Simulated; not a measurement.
The guess for TeW was proposed by analogy with related compounds (P6_3/m, No. 176). Its size is a guess.

```yaml
crystal:
  lattice:
    - [8.75000, 0.00000, 0.00000]
    - [-4.37500, 7.57772, 0.00000]
    - [0.00000, 0.00000, 4.50000]
  atoms:
    - { symbol: Te, position: [0.70100, 0.59100, 0.25000] }
    - { symbol: Te, position: [0.11000, 0.70100, 0.75000] }
    - { symbol: Te, position: [0.89000, 0.29900, 0.25000] }
    - { symbol: Te, position: [0.40900, 0.11000, 0.25000] }
    - { symbol: Te, position: [0.29900, 0.40900, 0.75000] }
    - { symbol: Te, position: [0.59100, 0.89000, 0.75000] }
    - { symbol: W, position: [0.05350, 0.85400, 0.25000] }
    - { symbol: W, position: [0.80050, 0.94650, 0.25000] }
    - { symbol: W, position: [0.14600, 0.19950, 0.25000] }
    - { symbol: W, position: [0.85400, 0.80050, 0.75000] }
    - { symbol: W, position: [0.19950, 0.05350, 0.75000] }
    - { symbol: W, position: [0.94650, 0.14600, 0.75000] }
```

These are results of an electronic-structure code, DFT PBE, scalar-relativistic, plane waves, PAW, not measurements. Cutoff 420 eV, Gaussian smearing, Γ-centred meshes. Cell and atoms relax first on a coarse mesh, the cell is then made exact in the group found at 0.06 to 0.08 Å, and last on a converged mesh; the steps can't lower the symmetry of their start. No spin polarisation.

A guess keeps its type if space group and coordination stay and the shape of the cell changes little (axis ratios within about 15 %, angles within 6°); the volume may change.

Problem. Does this structure survive the relaxation?

Solution. It keeps its type. The symmetry stays P6_3/m (No. 176). The volume per atom grows by 21.0 %, from 24.9 to 30.1 Å³. The shortest distance goes from 2.71 Å (W–W) to 2.69 Å (W–W). The ratio c/a of the conventional cell changes by a factor of 0.93. Counting neighbours within 15 % of an atom's shortest distance, the start has Te 4, W 10 and the end Te 4, W 10.

The zero of energy is the elements' standard structures at the same level; no fitted shifts are applied.

Problem. At what energy does it end?

Solution. −0.04 eV/atom. A negative formation energy is needed for stability but isn't enough: competing phases decide.

The last run used a 6×6×8 mesh (in the run's order of axes) for its 12-atom cell and Gaussian smearing of 0.10 eV. Weakly bound directions are ill-defined at this level, which has no dispersion term. Spin–orbit coupling, which can matter for Te and W, is left out. The reference form of Te is held partly by dispersion forces, which this level lacks. A later test with randomly moved atoms came back to the same energy, though modes that don't fit the test's cell weren't probed.

Run times: of two of the runs behind this (PBE cell relaxation; inputs of 12 atoms), the shorter needed 52 s of wall time and the longer 6.2 min, on one thread of Intel Xeon 6975P-C (Granite Rapids). Launch command: `dft run input.yaml --threads 1 --pin off --max-ram 2560MiB --backend cpu --events-out ev --progress --plain --runs-dir out`. The hosts were shared, so the times are rough. The program was a development build.
